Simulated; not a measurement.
# Two self-consistent states of CoO, rocksalt type

An SCF can end in more than one state. Here CoO, rocksalt type, a known structure type filled with other elements, at an estimated volume, is run from each state found earlier: which lies lowest, and what else changes?

Program: an electronic-structure code. Level of theory: DFT, PBE, plane waves, PAW. These are calculated values, not measurements.

### 1 Geometry

It takes space group Fm-3m (No. 225, cubic). The conventional cell has a = 4.364 Å, b = 4.364 Å, c = 4.364 Å, α = 90.00°, β = 90.00°, γ = 90.00°. Co (site symmetry m-3m) is surrounded by 6 O at 2.18 Å. Around O (site symmetry m-3m) lie 6 Co at 2.18 Å.

As a file:

```cif
data_structure
_symmetry_space_group_name_H-M 'P 1'
_symmetry_Int_Tables_number 1
_cell_length_a 5.3451
_cell_length_b 5.3451
_cell_length_c 5.3451
_cell_angle_alpha 33.557
_cell_angle_beta 33.557
_cell_angle_gamma 33.557
_cell_volume 41.56
loop_
_atom_site_label
_atom_site_type_symbol
_atom_site_fract_x
_atom_site_fract_y
_atom_site_fract_z
_atom_site_occupancy
Co1 Co 0.00000 0.00000 0.00000 1
Co2 Co 0.50000 0.50000 0.50000 1
O1 O 0.25000 0.25000 0.25000 1
O2 O 0.75000 0.75000 0.75000 1
```

The states: A, Co1 up, Co2 up, O3 up, O4 up (collinear spin); B, Co1 up, Co2 down (collinear spin). Each run reads its own saved solution as saved_state.

### 2 Run from state A

File input.yaml:

```yaml
crystal:
  lattice:
    - [4.36428186, 2.18214093, 2.18214093]
    - [2.18214093, 4.36428186, 2.18214093]
    - [2.18214093, 2.18214093, 4.36428186]
  symmetry: { detect: false, time_reversal: true }
  atoms:
    - { symbol: Co, position: [0.0, 0.0, 0.0], spin: 3.0 }
    - { symbol: Co, position: [0.5, 0.5, 0.5], spin: 3.0 }
    - { symbol: O, position: [0.25, 0.25, 0.25] }
    - { symbol: O, position: [0.75, 0.75, 0.75] }
kpoints:
  mp_grid: { grid: [7, 7, 7], shift: [0, 0, 0] }
magnetization:
  spin_polarized: true
scf:
  occupations: { method: fermi_dirac, width: 0.0592 }
  lower_state_search: "off"
  max_iter: 200
hamiltonian:
  pseudopotentials: { kind: paw }
  xc: pbe
basis:
  ecutwfc: 420
  fft_grid_basis: typed
output:
  forces: true
  stress: true
  eigenvalues: true
  bader: true
  populations: true
  elf: true
  write_potential: true
  volumetric_format: npy
  dos:
    e_range: [-12, 8]
    de: 0.05
    projected: { site_lists: { Co: [Co], O: [O] } }
checkpoint:
  read: saved_state
```

Output, shortened:

```text
Warning: checkpoint.read: basis.xc_grid differs: saved 1, current 2 (points along each axis for each point of the dense box; where the key is left out runs that use forces, runs that use the stress, dielectric runs by a finite field, finite-displacement phonons, runs of [...]
Warning: RAYON_NUM_THREADS=1 ignored (pool sized by the plan → 1); use --threads N
[...]
Pseudopotentials: kind: paw
Pseudopotential: Co, paw, valence charge 17, recommended cutoff 420 eV (normal), Co.paw
Pseudopotential: O, paw, valence charge 6, recommended cutoff 420 eV (normal), O.paw
Functional definition: PBE
[...]
Crystal: 4 atoms, lattice volume = 41.563 Å³
Basis set: ecut = 420 eV, 821 PW (Γ), exchange–correlation on 72×72×72 points (8 copies of the dense FFT grid, shifted against one another)
Bands: 32, of which v1, the nominal top of the filled ones, is band 23 counted from 1 (22 counted from 0)
Symmetry: 1 space group operations
k-points: 172 of 343 (time reversal used)
[...]
Starting moments: Σ|m| = 6 μB on 2 of 4 sites; this step starts from the density that it was given
[...]
SCF iter   1: F=—  HF=-11383.737560 eV  |F-HF|=—  |Δ(HF+E_count)|=         —  Δρ=2.09e-2 (↑4.16e-3 ↓2.09e-2)  dr2=1.19e-2  dr2_m=4.53e-2  M=5.984 μB ∫|m|=6.026 μB  β_m=1.00  ethr=2.60e-5  ⟨swp⟩=2.3  Hψ=57680  notcnv=0
[...]
spin=Collinear: Kerker preconditioning applied to the charge; magnetization (m = ρ↑ − ρ↓) channel mixes plain (no charge-response kernel on spin).
[...]
SCF converged after 23 iterations
Magnetization: 5.9784 μB (25.9892 up, 20.0108 down)
Absolute magnetization: 6.0096 μB (∫|ρ↑−ρ↓|, with the PAW one-centre terms)
Spin contamination: 0.0128 ħ² per cell (⟨S²⟩ above its minimum at these occupations)
Per-site moments (μB) at R_I (Å): [(2.541931972577577, 0.900133133625), (2.557202399059114, 0.900133133625), (0.3287436556392845, 0.900133133625), (0.32874365812622697, 0.900133133625)]
Free energy (F): -11384.117307 eV
[...]
E sigma→0 (E₀):  -11384.077857 eV
Entropy (-TS):   -0.078900 eV (-19.725 meV/atom)
Fermi energy:    12.506594 eV
[...]
--- Forces (eV/Å), atoms counted from 1 ---
  atom   1  Co     0.00000005     0.00000021     0.00000030
  atom   2  Co     0.00000002     0.00000011     0.00000002
  atom   3  O     -0.04458160    -0.04463083    -0.04477174
  atom   4  O      0.04458161     0.04463082     0.04477170
[...]
--- Stress (GPa, compression-positive) ---
      -11.755883       0.361508       0.360480
        0.361487     -11.755595       0.360095
        0.360461       0.360084     -11.754747
  P = ⅓ Tr σ = -11.7554 GPa (-117.554 kbar)
--- Band table (eV; the first three rows and the last of 344) ---
[...]
--- Löwdin populations: 4 sites ---
  site symbol       q [e]    m [muB]
     0     Co     15.8984     2.5789
     1     Co     15.8810     2.5987
     2      O      6.9864     0.4046
     3      O      6.9864     0.4046
  spilling = 0.005386 (of n_electrons = 46.000000)
--- Bader charges: 4 sites ---
  site symbol  charge [e]  shift [e]    m [muB]
     0     Co      1.2295     0.0041     2.6314
     1     Co      1.2443     0.0040     2.6495
     2      O     -1.2369     0.0041     0.3487
     3      O     -1.2369     0.0041     0.3487
  estimated error of the sums over rays = 3.5e-4 e
```

Run time: 2.1 min. Hardware: 1 thread of an x86-64 CPU, shared host; peak memory 0.69 GiB.

### 3 State A: levels and charges

Counts of states in windows (eV from the Fermi level; tetrahedra), total and projected:

```
from    to  total    up  down  Co d   O p
-8.0  -7.0   0.18  0.18  0.00  0.03  0.11
-7.0  -6.0   2.34  1.58  0.76  0.39  1.57
-6.0  -5.0   3.90  2.71  1.18  1.25  2.41
-5.0  -4.0   3.65  1.44  2.21  1.05  2.49
-4.0  -3.0   2.51  0.77  1.74  1.03  1.44
-3.0  -2.0   4.76  4.65  0.11  4.24  0.43
-2.0  -1.0   3.78  3.31  0.47  2.76  0.90
-1.0   0.0   4.68  1.35  3.33  3.74  0.87
 0.0   1.0   3.14  0.00  3.14  2.88  0.19
 1.0   2.0   2.16  0.03  2.13  1.71  0.30
 2.0   3.0   1.06  0.07  0.99  0.68  0.28
 3.0   4.0   0.22  0.14  0.09  0.01  0.06
 4.0   5.0   0.45  0.28  0.18  0.01  0.10
```

By element, from the tables in the log (a charge is positive for electrons lost): Löwdin charges also hold the electrons that the projection spills.

```
element  atoms  Bader charge (e)  Bader volume (Å³)  Löwdin charge (e)  Bader moment, size (μB)
     Co      2    +1.23 to +1.24                9.7     +1.10 to +1.12             2.63 to 2.65
      O      2             -1.24               11.1              -0.99                     0.35
```

Löwdin charges rest on a small set of atomic orbitals that misses 0.5 % of the electrons, so they need not add up to the cell's charge and can differ from Bader's even in sign.

The main site moments: Co1 up, Co2 up, O3 up, O4 up.

### 4 Run from state B

Changes to input.yaml since step 2:

```diff
@@ -5,6 +5,5 @@
     - [2.18214093, 2.18214093, 4.36428186]
-  symmetry: { detect: false, time_reversal: true }
   atoms:
     - { symbol: Co, position: [0.0, 0.0, 0.0], spin: 3.0 }
-    - { symbol: Co, position: [0.5, 0.5, 0.5], spin: 3.0 }
+    - { symbol: Co, position: [0.5, 0.5, 0.5], spin: -3.0 }
     - { symbol: O, position: [0.25, 0.25, 0.25] }
@@ -13,2 +12,13 @@
   mp_grid: { grid: [7, 7, 7], shift: [0, 0, 0] }
+  band_path:
+    path:
+      - [0.0, 0.0, 0.0]
+      - [0.5, 1.0, 0.5]
+      - [0.875, 1.25, 0.875]
+      - [1.125, 1.125, 0.75]
+      - [0.0, 0.0, 0.0]
+      - [1.0, 1.0, 1.0]
+      - [1.0, 1.25, 0.75]
+      - [0.5, 1.0, 0.5]
+    npoints: 8
 magnetization:
```

Output, shortened:

```text
Warning: checkpoint.read: basis.xc_grid differs: saved 1, current 2 (points along each axis for each point of the dense box; where the key is left out runs that use forces, runs that use the stress, dielectric runs by a finite field, finite-displacement phonons, runs of [...]
Warning: RAYON_NUM_THREADS=1 ignored (pool sized by the plan → 1); use --threads N
[...]
Pseudopotentials: kind: paw
Pseudopotential: Co, paw, valence charge 17, recommended cutoff 420 eV (normal), Co.paw
Pseudopotential: O, paw, valence charge 6, recommended cutoff 420 eV (normal), O.paw
Functional definition: PBE
[...]
Crystal: 4 atoms, lattice volume = 41.563 Å³
Basis set: ecut = 420 eV, 821 PW (Γ), exchange–correlation on 72×72×72 points (8 copies of the dense FFT grid, shifted against one another)
Bands: 32, of which v1, the nominal top of the filled ones, is band 23 counted from 1 (22 counted from 0)
Symmetry: 12 space group operations
Space group: R-3m (ITA 166), of the structure as read, at distance tolerance 3.5e-5 Å
[...]
Entropy (-TS):   -0.049259 eV (-12.315 meV/atom)
Fermi energy:    12.569468 eV
[...]
--- Forces (eV/Å), atoms counted from 1 ---
  atom   1  Co    -0.00000000    -0.00000000    -0.00000000
  atom   2  Co     0.00000000     0.00000000     0.00000000
  atom   3  O     -0.00000720    -0.00000720    -0.00000720
  atom   4  O      0.00000720     0.00000720     0.00000720
[...]
--- Stress (GPa, compression-positive) ---
      -13.364269       1.391699       1.391699
        1.391699     -13.364269       1.391699
        1.391699       1.391699     -13.364269
  P = ⅓ Tr σ = -13.3643 GPa (-133.643 kbar)
--- Band table (eV; the first three rows and the last of 88) ---
[...]
--- Löwdin populations: 4 sites ---
  site symbol       q [e]    m [muB]
     0     Co     15.9157     2.4584
     1     Co     15.9157    -2.4584
     2      O      6.9648    -0.0000
     3      O      6.9648    -0.0000
  spilling = 0.005198 (of n_electrons = 46.000000)
--- Bader charges: 4 sites ---
  site symbol  charge [e]  shift [e]    m [muB]
     0     Co      1.2151     0.0041     2.4850
     1     Co      1.2151     0.0041    -2.4849
     2      O     -1.2151     0.0041     0.0000
     3      O     -1.2151     0.0041     0.0000
  estimated error of the sums over rays = 3.5e-4 e
```

It took 44 s on 1 thread of an x86-64 CPU, shared host; peak memory 0.48 GiB.

### 5 What state B looks like

States per cell by energy window, from dos.tsv and pdos.tsv (tetrahedra; eV from the Fermi level):

```
from    to  total    up  down  Co d   O p
-8.0  -7.0   0.15  0.08  0.08  0.02  0.10
-7.0  -6.0   2.91  1.45  1.45  0.44  2.01
-6.0  -5.0   3.45  1.72  1.72  1.09  2.19
-5.0  -4.0   4.57  2.29  2.29  1.40  3.06
-4.0  -3.0   1.11  0.56  0.56  0.41  0.68
-3.0  -2.0   3.24  1.62  1.62  2.79  0.40
-2.0  -1.0   6.55  3.28  3.28  5.00  1.39
-1.0   0.0   4.03  2.02  2.02  3.64  0.35
 0.0   1.0   2.02  1.01  1.01  1.86  0.13
 1.0   2.0   3.97  1.99  1.99  3.10  0.68
 2.0   3.0   0.13  0.07  0.07  0.01  0.03
 3.0   4.0   0.23  0.12  0.12  0.01  0.06
 4.0   5.0   0.48  0.24  0.24  0.02  0.11
```

Gathered by element (positive charge: electrons given up): Löwdin charges also hold the electrons that the projection spills.

```
element  atoms  Bader charge (e)  Bader volume (Å³)  Löwdin charge (e)  Bader moment, size (μB)
     Co      2             +1.22                9.7              +1.08                     2.48
      O      2             -1.22               11.1              -0.97                     0.00
```

The Löwdin projection spills 0.5 % of the electrons and depends on the orbitals chosen; where it disagrees with Bader's partition, neither is an observable.

The main site moments: Co1 up, Co2 down.

### 6 Results

```
state  free energy (meV/atom)  largest site moment (μB)  size of the net moment (μB/cell)    gap (eV)  pressure (GPa)  largest force (eV/Å)  SCF cycles
    A                    59.6                      2.56                              5.98  half-metal           -11.8                  0.08          23
    B                     0.0                      2.41                              0.00       metal           -13.4                  0.00          17
```

State B lies lowest, 59.6 meV per atom under state A. They differ in kind: A is a half-metal, B is a metal. At the same volume their pressures differ by 1.6 GPa. Every run converged, so convergence alone does not show that a state is the lowest.

Limits of this run: a 3d oxide or halide that comes out metallic without a U or exact exchange, which may be an insulator in nature; the k mesh is coarse for a cell without a gap.
